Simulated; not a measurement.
NaTl-type LaHg

Level of theory: DFT, PBEsol, scalar-relativistic, no spin polarisation; plane waves to 420 eV with PAW datasets, Γ-centred 8×8×8 mesh, 0.05 eV Gaussian smearing. The datasets are the program's generated set soft_2.

```
La Hg
1.0
     0.00000    3.72673    3.72673
     3.72673    0.00000    3.72673
     3.72673    3.72673    0.00000
La Hg
2 2
Direct
  0.75000 0.75000 0.75000
  0.50000 0.50000 0.50000
  0.00000 0.00000 0.00000
  0.25000 0.25000 0.25000
```

This is a trial structure; measured cells of the compound in the Crystallography Open Database are in space group Pm-3m.

Cell and atoms are those of this level's equilibrium.

The cell has space group Fd-3m (read at 0.01 Å). In it the stress is 0.00, 0.00, 0.00, 0.00, 0.00, 0.00 GPa and the largest force component 0.000 eV/Å. Each change below starts from this cell, without further relaxation. Stress is in GPa, positive in compression, in the order xx, yy, zz, yz, xz, xy; energies are counted from the cell above and are free energies with the smearing's entropy, which match forces and stress in a metal.

Problem. What happens when atom 3 (Hg) is moved by 0.20 Å along z?

Solution. The energy changes by 60.0 meV per cell, and the force on it along the shift is -0.608 eV/Å (−F/u = 3.04 eV/Å²). Stress: 0.40, 0.40, 0.36, 0.00, 0.00, -1.12.
```tsv
atom	Fx (eV/Å)	Fy	Fz
La1	0.000	0.000	0.354
La2	0.000	0.000	0.085
Hg3	0.000	0.000	-0.608
Hg4	0.000	0.000	0.170
```
In a harmonic crystal the energy would rise by −½F·u = ½ × 3.04 × 0.20² eV = 60.8 meV, which matches.

Problem. What stress follows from an engineering strain of 2 % in xx, atoms carried along?

Solution. -0.39, -1.44, -1.44, 0.00, 0.00, 0.00 GPa; the energy changes by 2.8 meV per cell.
The stress across the strain changes more than along it (C12 over C11 with clamped atoms), which a stable cubic crystal can't show: the cell is unstable or the mesh too coarse.
The change of the stress over the strain gives a clamped-atom stiffness of about 19.3 GPa for this component, a secant value that lies under the elastic constant in tension and over it in compression, by several per cent for each per cent of strain.
In a harmonic crystal the energy would rise by V(½Cε² − σ₀ε), with σ₀ the stress of the unstrained cell, = 2.5 meV, close to the run's value; the rest has the sign of the anharmonic part, which a secant stiffness overstates.

Spin–orbit coupling, which matters for such heavy elements, is left out.

Timing: 3 timed runs behind this (PBEsol single point; inputs of 4 atoms) took 7.3 to 23 s of wall time each, on 4 threads of Arm Neoverse N1. Launch command: `dft run input.yaml --threads 4 --pin off --max-ram 4096MiB --backend cpu --events-out ev --progress --plain --runs-dir out`. The hosts were shared, and the program was a development build.
